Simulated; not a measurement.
All numbers below come from an electronic-structure code, DFT PBE, scalar-relativistic, plane waves, PAW. All cells share a 420 eV cutoff and Γ-centred k meshes spaced at most about 0.3 Å⁻¹ (about 0.25 or finer for metals, 2π included). No spin polarisation.

Each guess is relaxed in cell and atoms at zero pressure, on a coarse mesh first where it starts far from rest and then on a converged one. The steps can't lower the symmetry of the start, but it can rise. Energies are static (0 K, no zero-point motion).

Two unrelaxed guesses for LiPb2:

A.

```
CELL_PARAMETERS angstrom
3.61812 0.00000 0.00000
-1.80906 3.13339 0.00000
0.00000 0.00000 7.18644
ATOMIC_POSITIONS crystal
Li 0.00000 0.00000 0.00000
Pb 0.00000 0.00000 0.31735
Pb 0.00000 0.00000 0.68265
```

B.

```
CELL_PARAMETERS angstrom
3.35841 0.00000 0.00000
-1.67920 2.90847 0.00000
0.00000 0.00000 8.36407
ATOMIC_POSITIONS crystal
Li 0.00000 0.00000 0.00000
Pb 0.66667 0.33333 0.68344
Pb 0.33333 0.66667 0.31656
```

Problem. Where do they end, and which end is lower?

Solution. B ends lower, by 179 meV/atom. A: P6/mmm at 27.2 Å³/atom → P6/mmm at 30.2 Å³/atom; B: P-3m1 at 27.2 Å³/atom → P-3m1 (cadmium iodide type) at 27.3 Å³/atom. Counting all near atoms (those within 1.25 times the shortest distance at each site; a plus sign parts nearer from farther groups), the end of A has Li 2+6, Pb 1+7 and the end of B has Li 6+6, Pb 12. End of A. Conventional cell: a = 3.427 Å, c = 8.894 Å. Li is surrounded by 2 Pb at 2.85 Å and 6 Li at 3.43 Å; Pb has 1 Li at 2.85 Å, 1 Pb at 3.19 Å and 6 Pb at 3.43 Å. End of B. Conventional cell: a = 3.556 Å, c = 7.483 Å. Li has 6 Pb at 3.14 Å and 6 Li at 3.56 Å; Pb is surrounded by 3 Li at 3.14 Å and 9 Pb at 3.42–3.56 Å.

Ends held by symmetry can be saddle points. Neither end is the lowest form computed: that has space group Immm (No. 71) and lies 29 meV/atom below the better end. Spin–orbit coupling, which can matter for Pb, is left out. Some structure types and database cells were kept out of the candidates from the start, so a known form may be missing.
